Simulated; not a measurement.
## TiAs, a known structure type with other elements, at an estimated volume

```
CELL_PARAMETERS angstrom
3.86743 0.00000 0.00000
0.00000 6.93957 0.00000
0.00000 0.00000 5.31584
ATOMIC_POSITIONS crystal
Ti 0.00000 0.50000 0.00000
Ti 0.50000 0.50000 0.50000
As 0.00000 0.76600 0.62500
As 0.00000 0.23400 0.62500
As 0.50000 0.28800 0.07800
As 0.50000 0.71200 0.07800
Ti 0.50000 0.00000 0.50000
Ti 0.00000 0.00000 0.00000
```

Level: PBEsol, no spin polarisation; 420 eV; 8×4×6 Γ-centred mesh; gaussian occupations (width 0.0316 eV); the program, fixed geometry.

(1) Which atom feels the largest force, and which way?

(2) Is it stable against the elements?

(3) What happens at the Fermi level?

(4) Is the cell too large or too small?

(5) Describe some of the short contacts.

Origin: a known structure type with other elements, at an estimated volume, so it need not be a known compound. Caveats: many states at the Fermi level without spin polarisation, so a magnetic state may lie lower; atoms or cell far from equilibrium.

It took 110 s on 1 thread of Arm Neoverse V1, with other jobs on the host, peak memory 0.75 GiB, starting from a saved density. The time holds forces, stress, DOS, bands, ELF.

Answers

(1) The largest is on As5 (and as large on other atoms): 2.60 eV/Å, components (0.00, -2.17, 1.44). It makes 126° with the line to a nearest neighbour, Ti1 at 2.46 Å.

(2) -0.60 eV an atom against the elements' usual phases (free molecules for gases, crystals otherwise, with no correction for O₂ or N₂), so it is bound against them; other compounds may still compete. Relaxing would lower it.

(3) It is a metal, with about 8.4 states/eV a cell as the mean within 0.25 eV of the Fermi level, mostly Ti d (81 %).

(4) The pressure is -6.2 GPa (compression positive), so with the atoms held at these fractions the cell would first shrink; the forces are large, so a full relaxation may end otherwise. The principal stresses -8.7, -6.0, -4.0 GPa differ, so its shape would change too.

(5) Ti–As at 2.46 Å: least valence density 0.42 e/Å³ and ELF 0.34 there. These are pseudo-fields; inside the PAW spheres they differ from the all-electron ones.
